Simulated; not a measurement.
## Au2S: from a first guess to the relaxed fluorite type

First guess:

```
CELL_PARAMETERS angstrom
0.00000 2.80544 2.80544
2.80544 0.00000 2.80544
2.80544 2.80544 0.00000
ATOMIC_POSITIONS crystal
S 0.00000 0.00000 0.00000
Au 0.25000 0.25000 0.25000
Au 0.75000 0.75000 0.75000
```

Level of theory: DFT, PBE, PAW with the program's default frozen-core files, scalar-relativistic.

Cell and atoms relax within the symmetry of the start on a 13×13×13 k mesh with 0.05 eV Fermi–Dirac smearing.

The start is built from a prototype, known or not as a phase of this compound; the cutoff is 420 eV.

Spin–orbit coupling is left out, though it moves levels of the heavy atoms by tenths of an eV or more.

Question: What is the pressure of the first guess?

Answer: 60.2 GPa.

Question: What does it relax to?

Answer: a = 6.217 Å, b = 6.217 Å, c = 6.217 Å, α = 90.00°, β = 90.00°, γ = 90.00° (conventional cell), 20.03 Å³ per atom:
```xyz
3
Lattice="0.0000 3.1086 3.1086 3.1086 0.0000 3.1086 3.1086 3.1086 0.0000" Properties=species:S:1:pos:R:3 pbc="T T T"
S     0.0000    0.0000    0.0000
Au    1.5543    1.5543    1.5543
Au    4.6629    4.6629    4.6629
```

Question: How much energy does the relaxation release?

Answer: 725 meV/atom.

Timing: the run behind this (3 atoms in its input) needed 38 s on one thread (processor not recorded). The program was a development build.
